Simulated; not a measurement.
In4As3N as one 8-atom ordering (P-43m) on the zincblende lattice: a relaxation of cell and atoms in a PAW code (PBE). The starting cell was estimated from covalent radii.

```yaml
crystal:
  lattice:
    - [5.6225833315, 0.0, 0.0]
    - [0.0, 5.6225833315, 0.0]
    - [0.0, 0.0, 5.6225833315]
  atoms:
    - { symbol: "N", position: [0.0, 0.0, 0.0] }
    - { symbol: In, position: [0.75, 0.75, 0.75] }
    - { symbol: As, position: [0.5, 0.5, 0.0] }
    - { symbol: In, position: [0.25, 0.25, 0.75] }
    - { symbol: As, position: [0.5, 0.0, 0.5] }
    - { symbol: In, position: [0.25, 0.75, 0.25] }
    - { symbol: As, position: [0.0, 0.5, 0.5] }
    - { symbol: In, position: [0.75, 0.25, 0.25] }
kpoints:
  mp_grid: { grid: [4, 4, 4] }
hamiltonian:
  xc: pbe
scf:
  occupations: { method: fermi_dirac, width: 0.02 }
relax:
  f_tol: 0.005
  cell: {}
```

The trajectory has 8 recorded frames, each with fractional positions and then forces in eV/Å along x, y and z. The last, and any step after a large change of cell, is solved on a basis re-selected at its cell; pressure is positive in compression.

Step 1: energy 0.0 meV/atom from step 1, largest force component 1.902 eV/Å, pressure +15.48 GPa; a = 5.623 Å, b = 5.623 Å, c = 5.623 Å, α = 90.00°, β = 90.00°, γ = 90.00°
```
N  0.0000 0.0000 0.0000     0.000   0.000   0.000
In 0.7500 0.7500 0.7500     1.902   1.902   1.902
As 0.5000 0.5000 0.0000     0.000   0.000   0.000
In 0.2500 0.2500 0.7500    -1.902  -1.902   1.902
As 0.5000 0.0000 0.5000     0.000   0.000   0.000
In 0.2500 0.7500 0.2500    -1.902   1.902  -1.902
As 0.0000 0.5000 0.5000     0.000   0.000   0.000
In 0.7500 0.2500 0.2500     1.902  -1.902  -1.902
```

Step 2: energy -316.0 meV/atom from step 1, largest force component 0.458 eV/Å, pressure +3.86 GPa; a = 5.789 Å, b = 5.789 Å, c = 5.789 Å, α = 90.00°, β = 90.00°, γ = 90.00°
```
N  0.0000 0.0000 0.0000     0.000   0.000   0.000
In 0.7701 0.7701 0.7701     0.458   0.458   0.458
As 0.5000 0.5000 0.0000     0.000   0.000   0.000
In 0.2299 0.2299 0.7701    -0.458  -0.458   0.458
As 0.5000 0.0000 0.5000     0.000   0.000   0.000
In 0.2299 0.7701 0.2299    -0.458   0.458  -0.458
As 0.0000 0.5000 0.5000     0.000   0.000   0.000
In 0.7701 0.2299 0.2299     0.458  -0.458  -0.458
```

Problem. Estimate where the relaxation ends.

Solution.
Step 3: energy -340.5 meV/atom from step 1, largest force component 0.010 eV/Å, pressure +1.26 GPa; a = 5.853 Å, b = 5.853 Å, c = 5.853 Å, α = 90.00°, β = 90.00°, γ = 90.00°
```
N  0.0000 0.0000 0.0000     0.000   0.000   0.000
In 0.7765 0.7765 0.7765    -0.010  -0.010  -0.010
As 0.5000 0.5000 0.0000     0.000   0.000   0.000
In 0.2235 0.2235 0.7765     0.010   0.010  -0.010
As 0.5000 0.0000 0.5000     0.000   0.000   0.000
In 0.2235 0.7765 0.2235     0.010  -0.010   0.010
As 0.0000 0.5000 0.5000     0.000   0.000   0.000
In 0.7765 0.2235 0.2235    -0.010   0.010   0.010
```

Step 4: energy -342.2 meV/atom from step 1, largest force component 0.028 eV/Å, pressure -0.07 GPa; a = 5.895 Å, b = 5.895 Å, c = 5.895 Å, α = 90.00°, β = 90.00°, γ = 90.00°
```
N  0.0000 0.0000 0.0000     0.000   0.000   0.000
In 0.7759 0.7759 0.7759     0.028   0.028   0.028
As 0.5000 0.5000 0.0000     0.000   0.000   0.000
In 0.2241 0.2241 0.7759    -0.028  -0.028   0.028
As 0.5000 0.0000 0.5000     0.000   0.000   0.000
In 0.2241 0.7759 0.2241    -0.028   0.028  -0.028
As 0.0000 0.5000 0.5000     0.000   0.000   0.000
In 0.7759 0.2241 0.2241     0.028  -0.028  -0.028
```

Step 5: energy -342.2 meV/atom from step 1, largest force component 0.000 eV/Å, pressure 0.00 GPa; a = 5.892 Å, b = 5.892 Å, c = 5.892 Å, α = 90.00°, β = 90.00°, γ = 90.00°
```
N  0.0000 0.0000 0.0000     0.000   0.000   0.000
In 0.7763 0.7763 0.7763     0.000   0.000   0.000
As 0.5000 0.5000 0.0000     0.000   0.000   0.000
In 0.2237 0.2237 0.7763     0.000   0.000   0.000
As 0.5000 0.0000 0.5000     0.000   0.000   0.000
In 0.2237 0.7763 0.2237     0.000   0.000   0.000
As 0.0000 0.5000 0.5000     0.000   0.000   0.000
In 0.7763 0.2237 0.2237     0.000   0.000   0.000
```

Step 6: energy -345.1 meV/atom from step 1, largest force component 0.001 eV/Å, pressure +0.09 GPa; a = 5.892 Å, b = 5.892 Å, c = 5.892 Å, α = 90.00°, β = 90.00°, γ = 90.00°
```
N  0.0000 0.0000 0.0000     0.000   0.000   0.000
In 0.7763 0.7763 0.7763     0.001   0.001   0.001
As 0.5000 0.5000 0.0000     0.000   0.000   0.000
In 0.2237 0.2237 0.7763    -0.001  -0.001   0.001
As 0.5000 0.0000 0.5000     0.000   0.000   0.000
In 0.2237 0.7763 0.2237    -0.001   0.001  -0.001
As 0.0000 0.5000 0.5000     0.000   0.000   0.000
In 0.7763 0.2237 0.2237     0.001  -0.001  -0.001
```

Step 7: energy -345.1 meV/atom from step 1, largest force component 0.000 eV/Å, pressure 0.00 GPa; a = 5.895 Å, b = 5.895 Å, c = 5.895 Å, α = 90.00°, β = 90.00°, γ = 90.00°
```
N  0.0000 0.0000 0.0000     0.000   0.000   0.000
In 0.7763 0.7763 0.7763     0.000   0.000   0.000
As 0.5000 0.5000 0.0000     0.000   0.000   0.000
In 0.2237 0.2237 0.7763     0.000   0.000   0.000
As 0.5000 0.0000 0.5000     0.000   0.000   0.000
In 0.2237 0.7763 0.2237     0.000   0.000   0.000
As 0.0000 0.5000 0.5000     0.000   0.000   0.000
In 0.7763 0.2237 0.2237     0.000   0.000   0.000
```

Step 8: energy -345.1 meV/atom from step 1, largest force component 0.000 eV/Å, pressure 0.00 GPa; a = 5.895 Å, b = 5.895 Å, c = 5.895 Å, α = 90.00°, β = 90.00°, γ = 90.00°
```
N  0.0000 0.0000 0.0000     0.000   0.000   0.000
In 0.7763 0.7763 0.7763     0.000   0.000   0.000
As 0.5000 0.5000 0.0000     0.000   0.000   0.000
In 0.2237 0.2237 0.7763     0.000   0.000   0.000
As 0.5000 0.0000 0.5000     0.000   0.000   0.000
In 0.2237 0.7763 0.2237     0.000   0.000   0.000
As 0.0000 0.5000 0.5000     0.000   0.000   0.000
In 0.7763 0.2237 0.2237     0.000   0.000   0.000
```

In 6 steps the volume changed by +15.3 %; between the first SCF and the last, each on a basis chosen for its cell, the energy fell by 345 meV an atom. At the end: the symmetry is P-43m (No. 215, cubic); a = 5.895 Å in the conventional setting, 25.61 Å³ an atom. Around N lie 4 In at 2.28 Å; around In lie 1 N at 2.28 Å and 3 As at 2.65 Å; around As lie 4 In at 2.65 Å.

Run as `dft run input.yaml --threads 4 --pin off --max-ram 6451MiB --backend cpu --events-out ev --progress --plain --runs-dir out`. It took 17 s on 4 threads of Arm Neoverse V2, with other jobs on the host; peak host memory 0.59 GiB.

These are computed values for a spin-unpolarised cell that may be hypothetical; none is a measurement.

Overlapping bands make a metal at that level, for which these meshes are coarse; small forces, stresses and energy differences are uncertain. A small overlap in a semilocal functional can be an artefact that a hybrid or GW lifts.
